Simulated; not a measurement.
Relaxing Ba3O

Theory: DFT PBE, scalar-relativistic, plane waves, PAW. Cutoff 420 eV, Γ-centred k mesh, Gaussian smearing, no spin polarisation in the final step.

The start puts Ba3O on the anti-BiF3 (D0_3) structure type (Fm-3m, No. 225), with O in place of Bi, Ba in place of F, at a guessed volume.

```
CELL_PARAMETERS angstrom
0.00000 4.09853 4.09853
4.09853 0.00000 4.09853
4.09853 4.09853 0.00000
ATOMIC_POSITIONS crystal
Ba 0.50000 0.50000 0.50000
Ba 0.25000 0.25000 0.25000
Ba 0.75000 0.75000 0.75000
O 0.00000 0.00000 0.00000
```

Steps on the 10×10×10 mesh (4 atoms). 4 of 5 steps are shown, and the free energy counts from the last. Trial steps that were taken back and renewals of the plane-wave basis can be among the rows.

| step | ΔF (meV/atom) | V (Å³/atom) | P (GPa) |
| --- | --- | --- | --- |
| 1 | 4.6 | 34.42 | -0.59 |
| 2 | 1.8 | 33.70 | -0.43 |
| 3 | -0.7 | 31.85 | 0.22 |
| 5 | 0.0 | 32.32 | -0.02 |

A final relaxation ran on a 10×10×10 mesh. The relaxed crystal, Fm-3m (No. 225):

```cif
data_structure
_symmetry_space_group_name_H-M 'Fm-3m'
_symmetry_Int_Tables_number 225
_cell_length_a 8.0268
_cell_length_b 8.0268
_cell_length_c 8.0268
_cell_angle_alpha 90.000
_cell_angle_beta 90.000
_cell_angle_gamma 90.000
_cell_volume 517.15
loop_
_atom_site_label
_atom_site_type_symbol
_atom_site_symmetry_multiplicity
_atom_site_Wyckoff_symbol
_atom_site_fract_x
_atom_site_fract_y
_atom_site_fract_z
_atom_site_occupancy
Ba1 Ba 4 b 0.50000 0.00000 0.00000 1
Ba2 Ba 8 c 0.25000 0.75000 0.75000 1
O1 O 4 a 0.00000 0.00000 0.00000 1
```

* Volume per atom: 32.32 Å³
* Density: 5.50 g/cm³
* Energy over the elements: 0.23 eV/atom
* Gap on the 10×10×10 mesh: 0 eV (a metal)

The zero of energy is the elements' standard structures at the same level (O₂ as a molecule); no fitted shifts are applied.

The final run used a 10×10×10 mesh on its 4-atom cell and 0.10 eV smearing. For metals, differences of a few meV/atom aren't resolved.

Symmetry constrained the relaxation, so the result can be a saddle point.

Cost: 3 runs of about 0.55 core-minutes in all, on Intel Xeon 6975P-C (Granite Rapids) (shared hosts).